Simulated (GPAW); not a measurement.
Runs of GPAW 26.7.0 on AlCl. Symmetry: Fm-3m, No. 225, cubic system. Conventional cell: a = 5.697 Å, b = 5.697 Å, c = 5.697 Å, α = 90.00°, β = 90.00°, γ = 90.00°. Around Al (site symmetry m-3m) lie 6 Cl at 2.85 Å. Cl (site symmetry m-3m) is surrounded by 6 Al at 2.85 Å. The cell was built by a generator and needn't be a form met in nature.

```csv
task,level,potentials or basis,cell,gap on the mesh (eV),pressure (GPa),relaxed volume (Å³/atom)
relaxation of cell and atoms,RPBE,"the program's PAW data sets (release 1.2.1) made for this functional, pw",relaxed,1.03,0.0,30.21
relaxation of cell and atoms,PBEsol,"PAW data sets generated in the run's folder for this functional, pw",relaxed,0.01,0.0,25.87
relaxation of the atoms,PBE,"GPAW PAW data sets (gpaw-data 1.2.1), pw",atoms relaxed from: strain = -0.01,0.60,-,-
relaxation of cell and atoms,PBE,"GPAW PAW data sets (gpaw-data 1.2.1), pw",relaxed,0.59,0.1,28.13
relaxation of cell and atoms,LDA,"the program's PAW data sets (release 1.2.1) made for this functional, pw",relaxed,0.20,0.1,24.78
relaxation of the atoms,PBE,"GPAW PAW data sets (gpaw-data 1.2.1), pw",atoms relaxed from: strain = -0.04,0.68,-,-
relaxation of cell and atoms,revPBE,"the program's PAW data sets (release 1.2.1) made for this functional, pw",relaxed,0.91,0.0,29.64
relaxation of cell and atoms,PBE+D4,"GPAW PAW data sets (gpaw-data 1.2.1), pw",relaxed,0.54,0.0,(a)
relaxation of cell and atoms,PBE+D3(BJ),"GPAW PAW data sets (gpaw-data 1.2.1), pw",relaxed,0.89,0.0,29.87
relaxation of the atoms,PBE,"GPAW PAW data sets (gpaw-data 1.2.1), pw",atoms relaxed,0.53,-,-
relaxation of the atoms,PBE,"GPAW PAW data sets (gpaw-data 1.2.1), pw",atoms relaxed from: strain = 0.04,(b),-,-
relaxation of the atoms,PBE,"GPAW PAW data sets (gpaw-data 1.2.1), pw",atoms relaxed from: strain = 0.01,0.47,-,-
```

Alike in all rows: no spin polarisation; k mesh 8 × 8 × 8; cutoff (eV) 600; smearing fermi-dirac 0.05 eV.

Task: Estimate the missing entries.

Result: (a) 27.82; (b) 0.30.

Caveats: the real-space grid changes only in steps as the cell moves; the volume moved by over 15 % at a fixed basis, so the end points are rough (some runs); the density grid can change from cell to cell, which puts small steps into energies and stress (some runs); the relaxation stopped at its first step, so nothing moved (some runs).

A k mesh can miss the band edges.

Timing: 12 timed runs behind this (inputs of 2 atoms) took 7.9 s to 3.9 min of wall time each (median 43 s), on one thread of various AMD EPYC and Arm Neoverse processors. Among them: PBE relaxation (5 runs), 7.9 to 24 s each; LDA cell relaxation, 37 s; PBEsol cell relaxation, 54 s; revPBE cell relaxation, 66 s; PBE+D3(BJ) cell relaxation, 1.8 min; PBE+D4 cell relaxation, 3.9 min. Each time covers all that its run computed. The hosts were shared with other jobs, which can slow a run.
